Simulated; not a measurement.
The calculation used DFT PBE, scalar-relativistic, plane waves, PAW. All cells share a 420 eV cutoff and Γ-centred k meshes spaced about 0.3 Å⁻¹ or finer (0.25 for metals, 2π included). No spin polarisation.

A search over trial structures of TlCl gave this relaxed cell.

```
CELL_PARAMETERS angstrom
0.00000 3.26551 3.26551
3.26551 0.00000 3.26551
3.26551 3.26551 0.00000
ATOMIC_POSITIONS crystal
Tl 0.00000 0.00000 0.00000
Cl 0.50000 0.50000 0.50000
```

Q: Is this structure dynamically stable?

A: As far as tested, yes. The phonons on a 4×4×4 q mesh of the computed 2-atom cell show no imaginary mode. After random moves of the atoms it relaxes back. The optical modes at Γ lie at 60 cm⁻¹ without the long-range field that lifts LO modes in polar insulators, and the highest mode on the mesh lies at 147 cm⁻¹. The cell is of the rock salt type. Tl has 6 Cl at 3.27 Å; Cl has 6 Tl at 3.27 Å.

Spin–orbit coupling, which can matter for Tl, is left out.

Wall time of the runs, where recorded: PBE cell relaxation (2 atoms), 7.1 s on one thread; PBE phonon run, 2.6 min on 3 threads. They ran on Intel Xeon Platinum 8259CL (Skylake/Cascade Lake). This isn't a like-for-like benchmark. The hosts were shared, and the program was a development build.
